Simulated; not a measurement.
# KCl: the cell at several levels of theory

Aim: relax the known phase of KCl (Fm-3m) with 2 atoms a cell with PBE, r2SCAN, PBEsol, LDA and HSE06 and see how far the functionals disagree on the cell.

Program: an electronic-structure code. PAW datasets, plane waves, zero pressure. (Simulation; spin polarisation is off.)

### 1 The system as given

The symmetry is Fm-3m (No. 225, cubic); conventional cell a = 6.293 Å, 31.15 Å³ an atom. Near K stand 6 Cl at 3.15 Å; near Cl stand 6 K at 3.15 Å.

The structure in full:

Space group Fm-3m (No. 225). a = 6.293 Å, b = 6.293 Å, c = 6.293 Å, α = 90.00°, β = 90.00°, γ = 90.00°
```
atom  site  symmetry       x       y       z
   K    4a      m-3m  0.0000  0.0000  0.0000
  Cl    4b      m-3m  0.5000  0.0000  0.0000
```

### 2 PBE: cell and atoms

input.yaml

```yaml
crystal:
  lattice:
    - [0.0, 3.14647, 3.14647]
    - [3.14647, 0.0, 3.14647]
    - [3.14647, 3.14647, 0.0]
  atoms:
    - { symbol: K, position: [0.0, 0.0, 0.0] }
    - { symbol: Cl, position: [0.5, 0.5, 0.5] }
kpoints:
  mp_grid: { grid: [6, 6, 6] }
hamiltonian:
  xc: pbe
scf:
  occupations: { method: fermi_dirac, width: 0.02 }
relax:
  f_tol: 0.005
  cell: {}
```

Command:

```
dft run input.yaml --threads 2 --pin off --max-ram 2211MiB --backend cpu --events-out ev --progress --plain --runs-dir out
```

The runs that follow: Relaxing with r2SCAN; Relaxing with PBEsol; Relaxing with LDA; Relaxation with HSE06.

Q: Predict the outcome of this session. Wanted: for each run, a; volume; space group; SCF geometries.

The runs gave:

| level | a (Å) | volume (Å³/atom) | space group | SCF geometries |
| --- | --- | --- | --- | --- |
| PBE | 6.378 | 32.437 | Fm-3m | 4 |
| r2SCAN | 6.290 | 31.103 | Fm-3m | 4 |
| PBEsol | 6.243 | 30.418 | Fm-3m | 5 |
| LDA | 6.077 | 28.049 | Fm-3m | 6 |
| HSE06 | 6.344 | 31.911 | Fm-3m | 4 |

**Reading.** The first relaxation changed the volume by +4.1 % from the start. LDA gives the smallest cell and PBE the largest; they differ by 15.6 % in volume, a mean of 5.0 % in length. A measured a is 6.29294 Å (298.15 K; a printed reference work, data compilation); the misses are PBE +1.4 %, r2SCAN -0.1 %, PBEsol -0.8 %, LDA -3.4 %, HSE06 +0.8 %. The calculation is for a static lattice, without the thermal expansion and zero-point motion that a deposited cell holds. The meshes differ: PBE 6×6×6, r2SCAN 6×6×6, PBEsol 6×6×6, LDA 6×6×6, HSE06 4×4×4.

**Sources of the measured values.**

A printed reference work, data compilation reports, for a bulk crystal of KCl at 298.15 K: lattice constant a 6.29294 Å.

Wall times with 2 atoms in the input: PBE relaxation, 3 s; LDA relaxation, 4.5 s; PBEsol relaxation, 4.8 s; r2SCAN relaxation, 8.5 s; HSE06 relaxation, 39 s. They ran on 2 threads (processor not recorded). The times give a sense of scale, and aren't a controlled comparison. The program was a development build.
